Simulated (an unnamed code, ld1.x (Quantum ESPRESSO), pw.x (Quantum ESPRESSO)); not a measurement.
Equation-of-state test of one RRKJ potential (Ir)

```
Element                 : Ir
Generator               : ld1.x (Quantum ESPRESSO) 7.5
Type                    : norm-conserving RRKJ (Kleinman–Bylander form)
Functional              : PBE
Relativity              : scalar-relativistic
Frozen core             : [Xe] 4f14
Valence charge          : 9
Reference configuration : 5d7 6s2 6p0
Partial waves           : 6p (bound, empty): rc 3.80 bohr; 5d (bound): rc 2.00 bohr; 6s (bound): rc 1.90 bohr
Local potential         : the s channel
Core correction         : Bessel-smoothed model core inside 1.45 bohr
rho0                    : 0.005
```

Atomic tests: cutoffs needed: 35 Ry and 60 Ry (the cutoffs (Ry, on a coarse ladder) from which the occupation-weighted sum of valence levels, in a spherical-Bessel basis at the reference potential, stays within 10 and 1 mRy of its value at 400 Ry); ghost test: no extra level below or beside the all-electron valence levels (p, d, s, f tested) (spherical-Bessel basis up to 400 Ry, 20 bohr box); largest excitation error: -163 meV (all-electron minus pseudo) for 5d6 6s0 6p0, out of 7 test configurations.

Crystal test: diamond Ir in pw.x 7.5, no spin, 8³ k-points, Fermi–Dirac smearing 0.01 Ry, cutoffs 75/300 Ry. The reference is all-electron LAPW (unnamed code) with the same functional, mesh and smearing; V0 and B0 come from Birch–Murnaghan fits to the pressures at five volumes. Errors are pseudo minus all-electron; Δ is the rms difference of the E(V) curves that follow from these fits, minima aligned, over ±6 % about the mean V0. Mesh and smearing are coarse, so the numbers serve the comparison and aren't converged zero-temperature values; the lattice is a test structure that the element need not adopt.

```
V (Å³/atom)  P all-electron (GPa)  P pseudo (GPa)
     20.480                 11.23           15.66
     21.019                  5.43            9.52
     21.558                  0.45            4.23
     22.097                 -3.84           -0.33
     22.636                 -7.51           -4.25
```

All-electron: a0 = 5.571 Å (V0 = 21.61 Å³/atom), B0 = 182.3 GPa.

Pseudopotential: mean pressure error (GPa): +3.81; a0 (Å): 5.609; a0 error (%): +0.68; B0 error (%): -4.0; Δ (meV/atom): 17.4. The largest radius (3.80 bohr) exceeds half the bond length (2.28 bohr), so the spheres overlap, which is one possible source of error among others. This is a poor potential for the solid.

**Question.** At the middle volume, how do free energy and pressure move when the wave cutoff is lowered (ecutrho kept at four times it)?

**Answer.**

```
cutoff (Ry)  shift of F (meV/atom)  shift of P (GPa)
         34                 +136.2             -7.63
         45                  +11.4             +0.05
         60                   +5.0             -0.12
```

The run at the middle volume (29 k-points, 8 iterations) took about 27 s on one core of a shared host (Neoverse-V1, 64 threads, 503 GiB, load 10).
